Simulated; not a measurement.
Input and command of a calculation (plane waves; scalar-relativistic PAW potentials unless the input names others):

```yaml
crystal:
  lattice:
    - [2.68650523, 0.0, 0.0]
    - [0.0, 2.68650523, 0.0]
    - [0.0, 0.0, 8.21154646]
  atoms:
    - { symbol: K, position: [0.5, 0.0, 0.2382650719] }
    - { symbol: K, position: [0.0, 0.5, 0.7617349281] }
    - { symbol: Zn, position: [0.5, 0.0, 0.5264469979] }
    - { symbol: Zn, position: [0.0, 0.5, 0.4735530021] }
    - { symbol: Au, position: [0.0, 0.0, 0.0] }
    - { symbol: Au, position: [0.5, 0.5, 0.0] }
basis:
  ecutwfc: 420
kpoints:
  mp_grid: { grid: [10, 10, 4] }
hamiltonian:
  xc: pbe
scf:
  occupations: { method: gaussian, width: 0.1 }
  max_iter: 75
output:
  forces: true
  eigenvalues: true
  stress: true
```

```bash
dft run input.yaml --threads 1 --pin off --max-ram 2560MiB --backend cpu --events-out ev --progress --plain --runs-dir out
```

Abridged log:
```
Pseudopotentials: kind: paw
Pseudopotential: K, paw, valence charge 9, recommended cutoff 420 eV (normal)
Pseudopotential: Zn, paw, valence charge 12, recommended cutoff 420 eV (normal)
Pseudopotential: Au, paw, valence charge 19, recommended cutoff 420 eV (normal)
Functional definition: PBE
Crystal: 6 atoms, lattice volume = 59.265 Å³
Basis set: ecut = 420 eV, 1183 PW (Γ), exchange–correlation on 36×36×120 points (8 copies of the dense FFT grid, shifted against one another)
Bands: 48, of which v1, the nominal top of the filled ones, is band 40 counted from 1 (39 counted from 0)
Symmetry: 16 space group operations
Space group: P4/nmm (ITA 129), of the structure as read, at distance tolerance 3.9e-5 Å
k-points: 63 of 400
Initial density: superposition of atomic densities (neutral atoms: chi_scale 0, normalization atom), corrected by the library's trained network
Initial wavefunctions: pseudopotential atomic-orbital guess
Functional: x = pbe(κ = 0.804, μ = 0.21951497), c = pbe(β = 0.06672455)
SCF iter   1: F=—  HF=-35952.627808 eV  |F-HF|=—  |Δ(HF+E_count)|=         —  Δρ=8.11e-2  dr2=2.04e1  ethr=1.77e-3  ⟨swp⟩=9.3  Hψ=15134  notcnv=0  defer=6
SCF iter   2: F=—  HF=-35951.021390 eV  |F-HF|=—  |Δ(HF+E_count)|=    1.61e0  Δρ=4.40e-2  dr2=9.22e0  ethr=1.77e-3  ⟨swp⟩=3.1  Hψ=5674  notcnv=0  defer=176
SCF iter   3: F=—  HF=-35950.317641 eV  |F-HF|=—  |Δ(HF+E_count)|=   7.04e-1  Δρ=4.02e-2  dr2=1.45e0  ethr=1.77e-3  ⟨swp⟩=3.2  Hψ=5517  notcnv=0  defer=163
SCF iter   4: F=—  HF=-35949.953612 eV  |F-HF|=—  |Δ(HF+E_count)|=   3.64e-1  Δρ=1.45e-2  dr2=6.52e-2  ethr=1.77e-3  ⟨swp⟩=2.9  Hψ=5215  notcnv=0  defer=165
SCF iter   5: F=—  HF=-35949.944349 eV  |F-HF|=—  |Δ(HF+E_count)|=   9.26e-3  Δρ=3.45e-3  dr2=2.43e-2  ethr=8.14e-5  ⟨swp⟩=2.1  Hψ=6367  notcnv=0  defer=163
SCF iter   6: F=—  HF=-35949.942320 eV  |F-HF|=—  |Δ(HF+E_count)|=   2.03e-3  Δρ=1.25e-3  dr2=6.94e-4  ethr=3.03e-5  ⟨swp⟩=2.0  Hψ=3158  notcnv=0  defer=163
SCF iter   7: F=—  HF=-35949.942124 eV  |F-HF|=—  |Δ(HF+E_count)|=   1.96e-4  Δρ=2.80e-4  dr2=3.92e-5  ethr=8.68e-7  ⟨swp⟩=2.3  Hψ=4630  notcnv=0  defer=163
SCF iter   8: F=—  HF=-35949.941907 eV  |F-HF|=—  |Δ(HF+E_count)|=   2.17e-4  Δρ=1.35e-4  dr2=1.29e-5  ethr=4.90e-8  ⟨swp⟩=2.0  Hψ=4639  notcnv=0  defer=163
SCF iter   9: F=—  HF=-35949.941906 eV  |F-HF|=—  |Δ(HF+E_count)|=   1.23e-6  Δρ=2.79e-5  dr2=1.41e-6  ethr=1.61e-8  ⟨swp⟩=2.1  Hψ=3740  notcnv=0  defer=163
SCF iter  10: F=—  HF=-35949.941906 eV  |F-HF|=—  |Δ(HF+E_count)|=   1.14e-7  Δρ=7.34e-6  dr2=1.56e-7  ethr=1.76e-9  ⟨swp⟩=2.2  Hψ=3910  notcnv=0  defer=163
SCF iter  11: F=-35949.941906 eV  HF=-35949.941906 eV  |F-HF|=4.13e-9  |Δ(HF+E_count)|=   1.86e-8  Δρ=1.53e-6  dr2=4.99e-9  ethr=1.25e-10  ⟨swp⟩=13.3  Hψ=15049  notcnv=0
SCF 1 converged in 11 iterations: F = -35949.941906 eV  dr2 = 4.99e-9
SCF converged after 11 iterations
Free energy (F): -35949.941906 eV
Harris-Foulkes:  -35949.941906 eV  (|F-HF|=4.13e-9)
Internal energy: -35949.932948 eV  (E = F + TS)
E sigma→0 (E₀):  -35949.937427 eV
Entropy (-TS):   -0.008958 eV (-1.493 meV/atom)
Fermi energy:    28.659588 eV
--- Forces (eV/Å), atoms counted from 1 ---
  atom   1  K      0.00000000     0.00000000     9.88406426
  atom   2  K      0.00000000     0.00000000    -9.88406426
  atom   3  Zn     0.00000000     0.00000000     5.94480381
  atom   4  Zn     0.00000000     0.00000000    -5.94480381
  atom   5  Au     0.00000000     0.00000000     0.00000000
  atom   6  Au     0.00000000     0.00000000     0.00000000
--- Stress (GPa, compression-positive) ---
      598.000164       0.000000       0.000000
        0.000000     598.000164       0.000000
        0.000000       0.000000     260.632367
  P = ⅓ Tr σ = 485.5442 GPa (4855.442 kbar)
```

Question: The run was meant for a cell not far from equilibrium. What should be changed?

Answer: The fault is a lattice far too small (lattice vectors times 0.700). Setting it back cures it. The run converged all the same, with an energy at zero smearing 10.4 eV/atom above the reference's, pressure 485.54 GPa, largest force 9.884 eV/Å, no gap on the mesh, so convergence alone doesn't show that an input is right. A reference run of the cell with lattice vectors 3.8379 0.0000 0.0000; 0.0000 3.8379 0.0000; 0.0000 0.0000 11.7308 Å and the atoms in their places converged, and the end of its own relaxation has pressure 0.02 GPa, largest force 0.010 eV/Å, no gap on the mesh.

It took 17 s on 1 thread of Arm Neoverse V1, with other jobs on the host, peak memory 0.41 GiB.